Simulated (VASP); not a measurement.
# CdTe in VASP: one cell, several levels of theory, part 2 of 2

VASP 6.6.1, plane waves, PAW.

### 3 r2SCAN at this geometry

The input, INCAR:

```
ENCUT = 520.000000
SIGMA = 0.010000
EDIFF = 1.00e-07
ALGO = Normal
METAGGA = R2SCAN
PREC = Accurate
IBRION = -1
ISIF = 2
ISMEAR = 0
NBANDS = 16
NELM = 120
NSW = 0
LASPH = .TRUE.
LCHARG = .FALSE.
LWAVE = .FALSE.
LREAL = .FALSE.
```

The input, KPOINTS:

```
KPOINTS created by Atomic Simulation Environment
0
Gamma
6 6 6
0 0 0
```

The input, KPOINTS_OPT:

```
special points
6
Reciprocal
0.0000000000 0.0000000000 0.0000000000 1
-0.5000000000 -0.5000000000 0.0000000000 1
-0.3750000000 -0.3750000000 0.2500000000 1
-0.3750000000 0.0000000000 0.3750000000 1
0.0000000000 0.0000000000 0.5000000000 1
-0.5000000000 -0.2500000000 0.2500000000 1
```

The input, POSCAR:

```
Cd Te
 1.0000000000000000
    -0.0403846286000000    3.2723700388000001    3.2723700388000001
     3.2723700388000001   -0.0403846286000000    3.2723700388000001
     3.2723700388000001    3.2723700388000001   -0.0403846286000000
 Cd  Te
   1   1
Cartesian
 -0.0078256816161634 -0.0078256816161634 -0.0078256816161634
  1.6339145438661644  1.6339145438661644  1.6339145438661644
```

Run with:

```bash
mpirun -np 1 vasp_std
```

Standard output, without the iteration lines:

```text
POSCAR found type information on POSCAR CdTe
 POSCAR found :  2 types and       2 ions
 -----------------------------------------------------------------------------
|                                                                             |
|                                                                             |
|     You enforced a specific xc type in the INCAR file but a different       |
|     I HOPE YOU KNOW WHAT YOU ARE DOING!                                     |
|                                                                             |
 -----------------------------------------------------------------------------

 LDA part: xc-table for (None), standard interpolation
 POSCAR, INCAR and KPOINTS ok, starting setup
 FFT: planning ... GRIDC
 FFT: planning ... GRID_SOFT
 FFT: planning ... GRID
 WAVECAR not read
 entering main loop
 Start KPOINTS_OPT (optional k-point list driver)
k-point batch [1-6\6]
```

OSZICAR:

```text
N       E                     dE             d eps       ncg     rms          rms(c)
DAV:   1     0.537350693372E+02    0.53735E+02   -0.83615E+03  1040   0.988E+02
DAV:   2    -0.476163996936E+02   -0.10135E+03   -0.96510E+02  1232   0.236E+02
DAV:   3    -0.511955099526E+02   -0.35791E+01   -0.35738E+01  1240   0.462E+01
DAV:   4    -0.512233030190E+02   -0.27793E-01   -0.27791E-01  1488   0.373E+00
DAV:   5    -0.512234533349E+02   -0.15032E-03   -0.15032E-03  1320   0.212E-01    0.498E+00
DAV:   6    -0.466542390975E+02    0.45692E+01   -0.28967E+00  1056   0.208E+01    0.652E+00
DAV:   7    -0.466236984571E+02    0.30541E-01   -0.11280E-01  1304   0.353E+00    0.433E+00
DAV:   8    -0.466351685325E+02   -0.11470E-01   -0.81786E-02  1200   0.294E+00    0.893E-01
DAV:   9    -0.466388681907E+02   -0.36997E-02   -0.73093E-03  1352   0.657E-01    0.348E-01
DAV:  10    -0.466386312114E+02    0.23698E-03   -0.20534E-03  1232   0.481E-01    0.628E-02
DAV:  11    -0.466386275240E+02    0.36874E-05   -0.10670E-04  1344   0.135E-01    0.435E-02
DAV:  12    -0.466386431612E+02   -0.15637E-04   -0.63959E-05  1240   0.977E-02    0.241E-02
DAV:  13    -0.466386380305E+02    0.51307E-05   -0.14940E-05  1256   0.491E-02    0.769E-03
DAV:  14    -0.466386383043E+02   -0.27375E-06   -0.37392E-07  1248   0.509E-03    0.578E-03
DAV:  15    -0.466386380338E+02    0.27045E-06   -0.10027E-07   808   0.411E-03    0.306E-03
DAV:  16    -0.466386380801E+02   -0.46296E-07   -0.86117E-08   816   0.339E-03
   1 F= -.46638638E+02 E0= -.46638638E+02  d E =-.876588E-57
       N       E                     dE             ncg
DAV:   1     0.119240685701E+04   -0.27039E+04      200
DAV:   2     0.583680616228E+03   -0.60873E+03      232
DAV:   3     0.561217475041E+03   -0.22463E+02      264
DAV:   4     0.561052150301E+03   -0.16532E+00      288
DAV:   5     0.561051823604E+03   -0.32670E-03      272
DAV:   6     0.561051816370E+03   -0.72332E-05      264
DAV:   7     0.561051816284E+03   -0.86113E-07      248
```

Parts of OUTCAR:

```text
k-points           NKPTS =     32   k-points in BZ     NKDIM =     32   number of bands    NBANDS=     16

   NELECT =      18.0000    total number of electrons

   dimension x,y,z NGX =    36 NGY =   36 NGZ =   36
   dimension x,y,z NGXF=    72 NGYF=   72 NGZF=   72

  energy-cutoff  :      520.00
  volume of cell :       71.38
      direct lattice vectors                 reciprocal lattice vectors
    -0.040384629  3.272370039  3.272370039    -0.149994678  0.151868907  0.151868907
     3.272370039 -0.040384629  3.272370039     0.151868907 -0.149994678  0.151868907
     3.272370039  3.272370039 -0.040384629     0.151868907  0.151868907 -0.149994678

 k-points in reciprocal lattice and weights: KPOINTS created by Atomic Simulation Env
   0.00000000  0.00000000  0.00000000       0.005
   0.16666667  0.00000000 -0.00000000       0.028
   0.33333333 -0.00000000 -0.00000000       0.028
   0.50000000 -0.00000000 -0.00000000       0.014
   0.16666667  0.16666667 -0.00000000       0.028
   0.33333333  0.16666667 -0.00000000       0.056
   0.50000000  0.16666667 -0.00000000       0.056
  -0.33333333  0.16666667  0.00000000       0.056
[... 24 more k-points ...]

 E-fermi :   1.8461

 k-point     1 :       0.0000    0.0000    0.0000
  band No.  band energies     occupation
      1      -9.5750      2.00000
      2      -6.7348      2.00000
      3      -6.7348      2.00000
      4      -6.7330      2.00000
      5      -6.4866      2.00000
      6      -6.4866      2.00000
      7       1.6487      2.00000
      8       1.6487      2.00000
      9       1.7362      2.00000
     10       2.7918      0.00000
     11       6.6860      0.00000
     12       6.6860      0.00000
     13       6.8553      0.00000
     14       9.5223      0.00000
     15      11.4251      0.00000
     16      11.4251      0.00000

 k-point     2 :       0.1667    0.0000   -0.0000
  band No.  band energies     occupation
      1      -9.4836      2.00000
      2      -6.7175      2.00000
      3      -6.7168      2.00000
      4      -6.6494      2.00000
      5      -6.4879      2.00000
      6      -6.4870      2.00000
      7       0.0381      2.00000
      8       1.4440      2.00000
      9       1.5215      2.00000
     10       3.8487      0.00000
     11       6.7598      0.00000
     12       7.0229      0.00000
     13       7.1471      0.00000
     14      10.5229      0.00000
     15      10.5367      0.00000
     16      10.6480      0.00000

 k-point     3 :       0.3333   -0.0000   -0.0000
  band No.  band energies     occupation
      1      -9.3020      2.00000
      2      -6.6877      2.00000
      3      -6.6865      2.00000
      4      -6.4854      2.00000
      5      -6.4827      2.00000
      6      -6.3806      2.00000
      7      -1.7564      2.00000
      8       1.0943      2.00000
      9       1.1675      2.00000
     10       3.9958      0.00000
     11       7.3276      0.00000
     12       7.3665      0.00000
     13       8.2155      0.00000
     14      10.1894      0.00000
     15      10.8873      0.00000
     16      11.1106      0.00000

 k-point     4 :       0.5000   -0.0000   -0.0000
  band No.  band energies     occupation
      1      -9.2135      2.00000
      2      -6.6760      2.00000
      3      -6.6738      2.00000
      4      -6.4810      2.00000
      5      -6.4772      2.00000
      6      -6.1570      2.00000
      7      -2.5568      2.00000
      8       0.9405      2.00000
      9       1.0117      2.00000
     10       3.8967      0.00000
     11       7.2983      0.00000
     12       7.3205      0.00000
     13       9.0468      0.00000
     14      10.6998      0.00000
     15      12.2842      0.00000
     16      12.5370      0.00000

 k-point     5 :       0.1667    0.1667   -0.0000
  band No.  band energies     occupation
      1      -9.4523      2.00000
      2      -6.6998      2.00000
      3      -6.6996      2.00000
      4      -6.6463      2.00000
      5      -6.4930      2.00000
      6      -6.4796      2.00000
      7       0.0533      2.00000
      8       1.0845      2.00000
      9       1.1628      2.00000
     10       4.4089      0.00000
     11       5.8297      0.00000
     12       7.6186      0.00000
     13       7.6946      0.00000
     14       9.2720      0.00000
     15      11.2717      0.00000
     16      11.6754      0.00000

 k-point     6 :       0.3333    0.1667   -0.0000
  band No.  band energies     occupation
      1      -9.3015      2.00000
      2      -6.6748      2.00000
      3      -6.6666      2.00000
      4      -6.5283      2.00000
      5      -6.4741      2.00000
      6      -6.4044      2.00000
      7      -1.3175      2.00000
      8       0.6261      2.00000
      9       0.7841      2.00000
     10       4.8672      0.00000
     11       6.0608      0.00000
     12       7.7913      0.00000
     13       8.2319      0.00000
     14       9.9660      0.00000
     15      11.8557      0.00000
     16      11.9056      0.00000

 k-point     7 :       0.5000    0.1667   -0.0000
  band No.  band energies     occupation
      1      -9.1856      2.00000
      2      -6.6597      2.00000
      3      -6.6519      2.00000
      4      -6.5013      2.00000
      5      -6.4752      2.00000
      6      -6.1303      2.00000
      7      -2.3567      2.00000
      8       0.1413      2.00000
      9       0.6995      2.00000
     10       4.8190      0.00000
     11       6.7525      0.00000
     12       8.0514      0.00000
     13       8.5378      0.00000
     14      10.9118      0.00000
     15      12.1037      0.00000
     16      12.5465      0.00000

 k-point     8 :      -0.3333    0.1667    0.0000
  band No.  band energies     occupation
      1      -9.2155      2.00000
      2      -6.6658      2.00000
      3      -6.6602      2.00000
      4      -6.4896      2.00000
      5      -6.4875      2.00000
      6      -6.2078      2.00000
      7      -2.1009      2.00000
      8       0.0084      2.00000
      9       0.9727      2.00000
     10       4.8795      0.00000
     11       7.0271      0.00000
     12       7.7616      0.00000
     13       8.3728      0.00000
     14      10.6423      0.00000
     15      11.2751      0.00000
     16      12.3866      0.00000

[... the tables of k-points 9 to 32 left out ...]

  Total       -0.1718590     -0.1718590     -0.1718590      0.1076244      0.1076244      0.1076244
  in kB       -3.8574475     -3.8574475     -3.8574475      2.4156740      2.4156740      2.4156740
  external PRESSURE =      -3.8574475 kB  Pullay stress =       0.0000000 kB

 POSITION                                       TOTAL-FORCE (eV/Angst)
 -----------------------------------------------------------------------------------
      6.49653      6.49653      6.49653        -0.000221     -0.000221     -0.000221
      1.63391      1.63391      1.63391         0.000221      0.000221      0.000221
 -----------------------------------------------------------------------------------
    total drift:                                0.000634      0.000634      0.000634

  FREE ENERGIE OF THE ION-ELECTRON SYSTEM (eV)
  ---------------------------------------------------
  free  energy   TOTEN  =       -46.6386380801 eV

  energy  without entropy=      -46.6386380801  energy(sigma->0) =      -46.63863808
```

Run time: 2.4 min. Hardware: 1 MPI rank of Intel Xeon Platinum 8488C, shared host; peak memory 0.23 GiB.

The levels at the points of KPOINTS_OPT are read from vasprun.xml.

Band energies at the special points (eV, zero at the top of v, the last band that the electrons fill by count):

| point | v−1 | v | c | c+1 |
| --- | --- | --- | --- | --- |
| Γ | -0.09 | 0.00 | 1.06 | 4.95 |
| X | -1.86 | -1.76 | 2.84 | 3.01 |
| U | -2.44 | -1.55 | 3.10 | 4.84 |
| K | -2.48 | -1.46 | 3.26 | 4.65 |
| L | -0.80 | -0.72 | 2.16 | 5.56 |
| W | -2.26 | -2.10 | 4.42 | 4.90 |

Gap with r2SCAN: 1.06 eV, direct (Γ). Pressure: -0.39 GPa; the forces vanish within 0.01 eV/Å.

### 4 What came out

This closing draws on all 2 parts.

| level | gap (eV) | pressure (GPa) |
| --- | --- | --- |
| PBE | 0.57 | 0.67 |
| r2SCAN | 1.06 | -0.39 |

The gap spans 0.57 eV (PBE) to 1.06 eV (r2SCAN). Spin-orbit coupling is left out, though the cell holds Te (Z = 52); in an element this heavy it can shift bands and gaps by tenths of an eV. At this one volume the pressure spans -0.4 GPa (r2SCAN) to 0.7 GPa (PBE): PBE wants the largest cell and r2SCAN the smallest.
